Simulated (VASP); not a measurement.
# TiB5 (P6/mmm) in VASP: notebook

The runs below take TiB5 through single point, relaxation of cell and atoms, with PBE.

Program: VASP 6.6.1. These are calculated values, not measurements. Logs are shortened: lines on timing, memory, paths and dates and some standing lists are left out, and cuts for length are marked.

## Step 1: The cell of the first run

It takes space group P6/mmm (No. 191, hexagonal). Conventional cell: a = 4.165 Å, b = 4.165 Å, c = 2.887 Å, α = 90.00°, β = 90.00°, γ = 120.00°. Ti (site symmetry 6/mmm) is surrounded by 18 B at 2.40 to 2.53 Å. B (site symmetry mmm) has 8 B at 1.88 to 2.08 Å as nearest neighbours. B (site symmetry -6m2) is surrounded by 6 B at 1.88 Å.

The cell was built by a generator and needn't be a form met in nature.

## Step 2: Single point, PBE (species swapped into the ErNi5 type (P6/mmm, No. 191))

INCAR reads:

```
SYSTEM = TiB5
  PREC = Accurate
  ENCUT = 520
  EDIFF = 1E-7
  ISMEAR = 0
  SIGMA = 0.1
  LREAL = .False.
  LASPH = .True.
  NELM = 100
  ALGO = Normal
  ISIF = 2
  LWAVE = .False.
  LCHARG = .False.
  GGA = PE
  NBANDS = 22
```

KPOINTS reads:

```
regular mesh
0
Gamma
  6 6 6
  0 0 0
```

POSCAR reads:

```
TiB5
1.0
    4.1646889892     -0.0000000028      0.0000000000
   -2.0823444922      3.6067264649      0.0000000000
    0.0000000000      0.0000000000      2.8869628635
Ti B
1 5
Direct
    0.0000000000      0.0000000000      0.0000000000
    0.0000000000      0.5000000000      0.5000000000
    0.3333333333      0.6666666667      0.0000000000
    0.6666666667      0.3333333333      0.0000000000
    0.5000000000      0.0000000000      0.5000000000
    0.5000000000      0.5000000000      0.5000000000
```

Potentials or basis: VASP PAW PBE potentials, release 64 (Ti_sv, B).

Command:

```sh
> cat potpaw_PBE.64/Ti_sv/POTCAR potpaw_PBE.64/B/POTCAR > POTCAR
> mpirun -np 1 vasp_std > vasp.out
```

OUTCAR:

```text
SYSTEM = TiB5
   PREC = Accurate
   ENCUT = 520
   EDIFF = 1E-7
   ISMEAR = 0
   LREAL = .False.
   LASPH = .True.
   NELM = 100
   ISIF = 2
   GGA = PE

 ion  position               nearest neighbor table
   1  0.000  0.000  0.000-   3 2.40   4 2.40   4 2.40   3 2.40   4 2.40   3 2.40   6 2.53   6 2.53
                             6 2.53   6 2.53   5 2.53   5 2.53   5 2.53   5 2.53   2 2.53   2 2.53
   2  0.000  0.500  0.500-   3 1.88   4 1.88   3 1.88   4 1.88   5 2.08   5 2.08   6 2.08   6 2.08
                             1 2.53   1 2.53   1 2.53   1 2.53
   3  0.333  0.667  0.000-   2 1.88   2 1.88   5 1.88   5 1.88   6 1.88   6 1.88   1 2.40   1 2.40
                             1 2.40
   4  0.667  0.333  0.000-   2 1.88   2 1.88   5 1.88   5 1.88   6 1.88   6 1.88   1 2.40   1 2.40
                             1 2.40
   5  0.500  0.000  0.500-   3 1.88   4 1.88   3 1.88   4 1.88   2 2.08   2 2.08   6 2.08   6 2.08
                             1 2.53   1 2.53   1 2.53   1 2.53
   6  0.500  0.500  0.500-   3 1.88   4 1.88   3 1.88   4 1.88   2 2.08   2 2.08   5 2.08   5 2.08
                             1 2.53   1 2.53   1 2.53   1 2.53

  LATTYP: Found a hexagonal cell.
 ALAT       =     4.1646889892
 C/A-ratio  =     0.6932001095

  Lattice vectors:

 A1 = (   4.1646889892,  -0.0000000028,   0.0000000000)
 A2 = (  -2.0823444922,   3.6067264649,   0.0000000000)
 A3 = (   0.0000000000,   0.0000000000,   2.8869628635)

Analysis of symmetry for initial positions (statically):
=====================================================================
 Subroutine PRICEL returns:
 Original cell was already a primitive cell.

 Routine SETGRP: Setting up the symmetry group for a
 hexagonal supercell.

 Subroutine GETGRP returns: Found 24 space group operations
 (whereof 24 operations were pure point group operations)
 out of a pool of 24 trial point group operations.

The static configuration has the point symmetry D_6h.

Analysis of symmetry for dynamics (positions and initial velocities):
=====================================================================
 Subroutine PRICEL returns:
 Original cell was already a primitive cell.

 Routine SETGRP: Setting up the symmetry group for a
 hexagonal supercell.

 Subroutine GETGRP returns: Found 24 space group operations
 (whereof 24 operations were pure point group operations)
 out of a pool of 24 trial point group operations.

The dynamic configuration has the point symmetry D_6h.

 Subroutine INISYM returns: Found 24 space group operations
 (whereof 24 operations are pure point group operations),
 and found     1 'primitive' translations

----------------------------------------------------------------------------------------

                                     Primitive cell

  volume of cell :      43.3648

  direct lattice vectors                    reciprocal lattice vectors
     4.164688989 -0.000000003  0.000000000     0.240113968  0.138629864  0.000000000
    -2.082344492  3.606726465  0.000000000     0.000000000  0.277259728  0.000000000
     0.000000000  0.000000000  2.886962863     0.000000000  0.000000000  0.346384781

  length of vectors
     4.164688989  4.164688989  2.886962863     0.277259728  0.277259728  0.346384781

  position of ions in fractional coordinates (direct lattice)
     0.000000000  0.000000000  0.000000000
     0.000000000  0.500000000  0.500000000
     0.333333333  0.666666667  0.000000000
     0.666666667  0.333333333  0.000000000
     0.500000000  0.000000000  0.500000000
     0.500000000  0.500000000  0.500000000

  ion indices of the primitive-cell ions
   primitive index   ion index
                 1           1
                 2           2
                 3           3
                 4           4
                 5           5
                 6           6

----------------------------------------------------------------------------------------

 KPOINTS: regular mesh

Automatic generation of k-mesh.
 Grid dimensions read from file:
 generate k-points for:    6    6    6

 Generating k-lattice:

  Cartesian coordinates                     Fractional coordinates (reciprocal lattice)
     0.040018995  0.023104977  0.000000000     0.166666667 -0.000000000  0.000000000
     0.000000000  0.046209955  0.000000000    -0.000000000  0.166666667  0.000000000
     0.000000000  0.000000000  0.057730797     0.000000000  0.000000000  0.166666667

  Length of vectors
     0.046209955  0.046209955  0.057730797

  Shift w.r.t. Gamma in fractional coordinates (k-lattice)
     0.000000000  0.000000000  0.000000000

 Subroutine IBZKPT returns following result:
 ===========================================

 Found     28 irreducible k-points:

 Following reciprocal coordinates:
            Coordinates               Weight
  0.000000  0.000000  0.000000      1.000000
  0.166667  0.000000  0.000000      6.000000
  0.333333  0.000000  0.000000      6.000000
  0.500000  0.000000  0.000000      3.000000
  0.166667  0.166667  0.000000      6.000000
  0.333333  0.166667  0.000000     12.000000
[... 16 lines left out ...]
  0.166667  0.000000  0.500000      6.000000
  0.333333  0.000000  0.500000      6.000000
 [... further k-points ...]
   k-points           NKPTS =     28   k-points in BZ     NKDIM =     28   number of bands    NBANDS=     22
   number of dos      NEDOS =    301   number of ions     NIONS =      6
   total plane-waves  NPLWV =  24576
   dimension x,y,z NGX =    32 NGY =   32 NGZ =   24
   dimension x,y,z NGXF=    64 NGYF=   64 NGZF=   48
   ions per type =               1   5
   NGX,Y,Z   is equivalent  to a cutoff of  12.77, 12.77, 13.82 a.u.
   NGXF,Y,Z  is equivalent  to a cutoff of  25.55, 25.55, 27.64 a.u.
 SYSTEM =  TiB5
   PREC   = accura    normal or accurate (medium, high low for compatibility)
   ISTART =      0    job   : 0-new  1-cont  2-samecut
   ICHARG =      2    charge: 1-file 2-atom 10-const
   ISPIN  =      1    spin polarized calculation?
   LNONCOLLINEAR =      F non collinear calculations
   LSORBIT =      F    spin-orbit coupling
   LASPH  =      T    aspherical Exc in radial PAW
   ENCUT  =  520.0 eV  38.22 Ry    6.18 a.u.   7.74  7.74  5.37*2*pi/ulx,y,z
   NELM   =    100;   NELMIN=  2; NELMDL= -5     # of ELM steps
   EDIFF  = 0.1E-06   stopping-criterion for ELM
   LREAL  =      F    real-space projection
   EDIFFG = 0.1E-05   stopping-criterion for IOM
   NSW    =      0    number of steps for IOM
   IBRION =     -1    ionic relax: 0-MD 1-quasi-New 2-CG
   NFREE  =      0    steps in history (QN), initial steepest desc. (CG)
   ISIF   =      2    stress and relaxation
   ISYM   =      2    0-nonsym 1-usesym 2-fastsym
   POTIM  = 0.5000    time-step for ionic-motion
   TEBEG  =    0.0;   TEEND  =   0.0 temperature during run
   PSTRESS=    0.0 pullay stress
   NELECT =      27.0000    total number of electrons
   NUPDOWN=      -1.0000    fix difference up-down
   EMIN   =  10.00;   EMAX   =-10.00  energy-range for DOS
   EFERMI =   0.00;   METHOD = LEGACY
   ISMEAR =     0;   SIGMA  =   0.10  broadening in eV -4-tet -1-fermi 0-gaus
   EFERMI_NEDOS =   21; number of points for ismear=-14 and -15
   IALGO  =     38    algorithm
   IMIX   =      4    mixing-type and parameters
     AMIX     =   0.40;   BMIX     =  1.00
     AMIX_MAG =   1.60;   BMIX_MAG =  1.00
  volume/ion in A,a.u.               =       7.23        48.77
  Fermi-wavevector in a.u.,A,eV,Ry     =   1.397925  2.641695 26.588414  1.954193
  Thomas-Fermi vector in A             =   2.521133
   LORBIT       =      0    0 simple, 1 ext, 2 COOP (PROOUT), +10 PAW based schemes
   GGA     = PE    functional components
   LHFCALC =     F    Hartree Fock is set to
   AEXX    =    0.0000 exact exchange contribution
   IVDW    =     0    specifies the selected vdW correction
   LEPSILON=     F    determine dielectric tensor
   LRPA    =     F    only Hartree local field effects (RPA)
 non-spin polarized calculation
 Gauss-broadening in eV      SIGMA  =   0.10
  energy-cutoff  :      520.00
  volume of cell :       43.36
 maximum number of plane-waves:      1187
 NGX is ok and might be reduce to    32
   NGX = 15   NGY = 15   NGZ = 11

 number of electron      27.0000006 magnetization

 Free energy of the ion-electron system (eV)
  ---------------------------------------------------
  ext. energy  EPLUGINS =         0.00000000
  ---------------------------------------------------
  free energy    TOTEN  =       -38.98713412 eV

  energy without entropy =      -38.97013321  energy(sigma->0) =      -38.97863367

 E-fermi :  10.5575     XC(G=0): -12.8718

 val. band max:       10.5184425449   @ k =   0.1667   0.0000   0.5000
 cond. band min:      10.5605562628   @ k =   0.3333   0.1667   0.3333
 fundamental gap:      0.0421137178
 Fermi energy:        10.5575473438

 k-point     1 :       0.0000    0.0000    0.0000
  band No.  band energies     occupation
      1     -46.4552      2.00000
      2     -22.8206      2.00000
      3     -22.8206      2.00000
      4     -22.5660      2.00000
      5      -6.2735      2.00000
      6      -0.0199      2.00000
[... 14 lines left out ...]
     21      16.5550      0.00000
     22      16.9046      0.00000

 k-point     2 :       0.1667    0.0000    0.0000
  band No.  band energies     occupation
      1     -46.4550      2.00000
      2     -22.8289      2.00000
      3     -22.8228      2.00000
      4     -22.5653      2.00000
      5      -6.0154      2.00000
      6      -1.1307      2.00000
[... 14 lines left out ...]
     21      15.8875      0.00000
     22      16.2660      0.00000

 k-point     3 :       0.3333    0.0000    0.0000
  band No.  band energies     occupation
      1     -46.4545      2.00000
      2     -22.8453      2.00000
      3     -22.8272      2.00000
      4     -22.5640      2.00000
      5      -5.2958      2.00000
      6      -2.6195      2.00000
[... 14 lines left out ...]
     21      15.0258      0.00000
     22      17.6020      0.00000
[... 476 lines left out ...]
 k-point    23 :       0.1667    0.0000    0.5000
  band No.  band energies     occupation
      1     -46.4075      2.00000
      2     -22.9819      2.00000
      3     -22.7701      2.00000
      4     -22.7651      2.00000
      5      -2.9909      2.00000
      6      -2.1296      2.00000
[... 14 lines left out ...]
     21      14.8274      0.00000
     22      16.8139      0.00000

 k-point    24 :       0.3333    0.0000    0.5000
  band No.  band energies     occupation
      1     -46.4070      2.00000
      2     -22.9796      2.00000
      3     -22.7844      2.00000
      4     -22.7694      2.00000
      5      -2.6118      2.00000
      6      -1.3619      2.00000
[... 14 lines left out ...]
     21      16.2160      0.00000
     22      17.5134      0.00000

 [... further k-points ...]
[... 5 lines left out ...]
  --------------------------------------------------------------------------------------
  -------------------------------------------------------------------------------------
  Total       -0.0132294     -0.0132294     -0.0635078      0.0000000     -0.0000000     -0.0000000
  in kB       -0.4887786     -0.4887786     -2.3463940      0.0000000     -0.0000000     -0.0000000
  external PRESSURE =      -1.1079837 kB  Pullay stress =       0.0000000 kB

 VOLUME and BASIS-vectors are now :
 -----------------------------------------------------------------------------
  energy-cutoff  :      520.00
  volume of cell :       43.36
      direct lattice vectors                 reciprocal lattice vectors
     4.164688989 -0.000000003  0.000000000     0.240113968  0.138629864  0.000000000
    -2.082344492  3.606726465  0.000000000     0.000000000  0.277259728  0.000000000
     0.000000000  0.000000000  2.886962863     0.000000000  0.000000000  0.346384781

 POSITION                                       TOTAL-FORCE (eV/Angst)
 -----------------------------------------------------------------------------------
      0.00000      0.00000      0.00000        -0.000000     -0.000000      0.000000
     -1.04117      1.80336      1.44348        -0.000000     -0.000000      0.000000
      0.00000      2.40448      0.00000         0.000000     -0.000000     -0.000000
      2.08234      1.20224      0.00000         0.000000      0.000000      0.000000
      2.08234     -0.00000      1.44348        -0.000000     -0.000000      0.000000
      1.04117      1.80336      1.44348        -0.000000     -0.000000      0.000000
 -----------------------------------------------------------------------------------
    total drift:                                0.000000     -0.000000      0.000000

  FREE ENERGIE OF THE ION-ELECTRON SYSTEM (eV)
  ---------------------------------------------------
  free  energy   TOTEN  =       -38.9871341188 eV

  energy  without entropy=      -38.9701332139  energy(sigma->0) =      -38.97863367
```

Wall time 13 s (1 thread of Intel Xeon 6975P-C (Granite Rapids), shared host); peak memory 0.16 GiB.

Results:

```
Free energy            : -38.9871 eV
Pressure               : -0.1 GPa
Band gap on the k mesh : none (metal or under the smearing width)
```

Caveat: the k mesh is coarse (spacing up to 0.36 Å⁻¹), so the values aren't converged.

## Step 3: Relaxation of cell and atoms, PBE (species swapped into the ErNi5 type (P6/mmm, No. 191))

INCAR reads:

```
SYSTEM = TiB5
PREC = Accurate
ENCUT = 600
EDIFF = 1E-6
ISMEAR = 0
SIGMA = 0.1
LREAL = .False.
LASPH = .True.
NELM = 60
ALGO = Normal
ISIF = 3
LWAVE = .False.
LCHARG = .False.
GGA = PE
IBRION = 2
NSW = 90
EDIFFG = -0.04
```

KPOINTS reads:

```
Automatic mesh
0
Gamma
  6 6 6
  0 0 0
```

POSCAR reads:

```
TiB5
1.0
    4.2795905100      0.0000000000      0.0000000000
   -2.1397952500      3.7062341000      0.0000000000
    0.0000000000      0.0000000000      3.4824336400
Ti B
1 5
Direct
    0.0000000000      0.0000000000      0.0000000000
    0.0000000000      0.5000000000      0.5000000000
    0.3333333300      0.6666666700      0.0000000000
    0.6666666700      0.3333333300      0.0000000000
    0.5000000000      0.0000000000      0.5000000000
    0.5000000000      0.5000000000      0.5000000000
```

Potentials or basis: VASP PAW PBE potentials, release 64 (Ti_sv, B).

Command:

```sh
> cat potpaw_PBE.64/Ti_sv/POTCAR potpaw_PBE.64/B/POTCAR > POTCAR
> mpirun -np 1 vasp_std > vasp.out
```

Run time: 82 s. Hardware: 1 thread of Intel Xeon 6975P-C (Granite Rapids), shared host; peak memory 0.21 GiB.

The run converged. Its results:

- Free energy: -38.9986 eV
- Relaxed volume: 7.22 Å³/atom
- Relaxed cell: a = 4.162 Å, b = 4.162 Å, c = 2.889 Å, α = 90.00°, β = 90.00°, γ = 120.00°
- Space group after relaxing (to 0.05 Å): P6/mmm (No. 191)
- Energy gained by relaxing: 428.3 meV/atom
- Ionic steps: 7
- Pressure after relaxing: 0.0 GPa
- Band gap on the k mesh: none (metal or under the smearing width)

Stress tensor (GPa, compression positive):
```
 0.17  0.00  0.00
 0.00  0.17  0.00
 0.00  0.00 -0.43
```

The path:
| step | energy change (eV) | largest force (eV/Å) | pressure (GPa) | volume (Å³) |
| --- | --- | --- | --- | --- |
| 1 | 0.0000 | 0.0000 | -36.93 | 55.24 |
| 2 | -2.1795 | 0.0000 | 22.20 | 39.84 |
| 3 | -2.2764 | 0.0000 | 6.56 | 41.91 |
| 4 | -2.5309 | 0.0000 | 8.92 | 41.91 |
| 5 | -2.5327 | 0.0000 | 8.65 | 41.91 |
| 6 | -2.5591 | 0.0000 | -4.34 | 44.15 |
| 7 | -2.5701 | 0.0000 | -0.03 | 43.34 |

Final structure:
```
Ti B
1.0
     4.16239    0.00000    0.00000
    -2.08119    3.60473    0.00000
     0.00000    0.00000    2.88874
Ti B
1 5
Direct
  0.00000 0.00000 0.00000
  0.00000 0.50000 0.50000
  0.33333 0.66667 0.00000
  0.66667 0.33333 0.00000
  0.50000 0.00000 0.50000
  0.50000 0.50000 0.50000
```

Levels at points of the mesh, in eV from the Fermi level:
```csv
k point,band 11,band 12,band 13,band 14,band 15,band 16
"(0.00, 0.00, 0.00)",-5.69,-2.80,1.37,1.37,1.99,3.14
"(0.50, 0.00, 0.00)",-2.57,-2.46,-1.54,0.32,0.40,1.31
"(0.00, 0.00, 0.50)",-5.40,-2.89,-2.26,-2.26,1.00,1.00
"(0.50, 0.00, 0.50)",-5.52,-2.41,-0.79,-0.18,1.62,2.55
```

Caveat: the volume moved by over 15 % at a fixed basis, so the end points are rough.

## Step 4: Single point, PBE (species swapped into the ErNi5 type (P6/mmm, No. 191))

INCAR reads:

```
SYSTEM = TiB5
  ALGO = Normal
  EDIFF = 1E-6
  ENCUT = 520
  GGA = PE
  ISIF = 2
  ISMEAR = 0
  LASPH = .True.
  LCHARG = .False.
  LREAL = .False.
  LWAVE = .False.
  NBANDS = 22
  NELM = 80
  PREC = Accurate
  SIGMA = 0.1
```

KPOINTS reads:

```
k-points
0
Gamma
  6 6 6
  0 0 0
```

POSCAR is that of step 3.

Command:

```sh
> cat potpaw_PBE.64/Ti_sv/POTCAR potpaw_PBE.64/B/POTCAR > POTCAR
> mpirun -np 1 vasp_std > vasp.out
```

It took 15 s on 1 thread of Intel Xeon 6975P-C (Granite Rapids), shared host; peak memory 0.18 GiB.

Results (log left out):

```
Free energy            : -36.4253 eV
Pressure               : -36.9 GPa
Band gap on the k mesh : none (metal or under the smearing width)
```

Stress tensor (GPa, compression positive):
```
-27.16   0.00   0.00
  0.00 -27.16   0.00
  0.00   0.00 -56.37
```

Levels at points of the mesh, in eV from the Fermi level:
```csv
k point,band 12,band 13,band 14,band 15,band 16,band 17
"(0.00, 0.00, 0.00)",-3.65,0.72,0.72,1.27,1.38,2.25
"(0.50, 0.00, 0.00)",-1.66,-1.27,-0.24,0.18,1.08,1.43
"(0.00, 0.00, 0.50)",-2.85,-2.25,-2.25,1.23,1.23,1.53
"(0.50, 0.00, 0.50)",-1.99,-0.45,0.71,1.83,2.08,2.19
```

Caveat: the pressure on the cell as given is tens of GPa.

## Step 5: The runs side by side

```csv
task,cell,cutoff (eV),mesh quality,gap on the mesh (eV),pressure (GPa)
single point,"species swapped into the ErNi5 type (P6/mmm, No. 191)",520,coarse,none,-0.1
relaxation of cell and atoms,"relaxed from: species swapped into the ErNi5 type (P6/mmm, No. 191)",600,not flagged,none,0.0
single point,"species swapped into the ErNi5 type (P6/mmm, No. 191)",520,not flagged,none,-36.9
```

Alike in all rows: level PBE; potentials or basis VASP PAW PBE potentials, release 64 (Ti_sv, B); no spin polarisation; k mesh 6 × 6 × 6; smearing gaussian 0.1 eV.

Caveats: some runs use coarse meshes; the volume moved by over 15 % at a fixed basis, so the end points are rough (some runs); the pressure on the cell as given is tens of GPa (some runs).

Absolute energies hang on the potentials; compare differences alone.
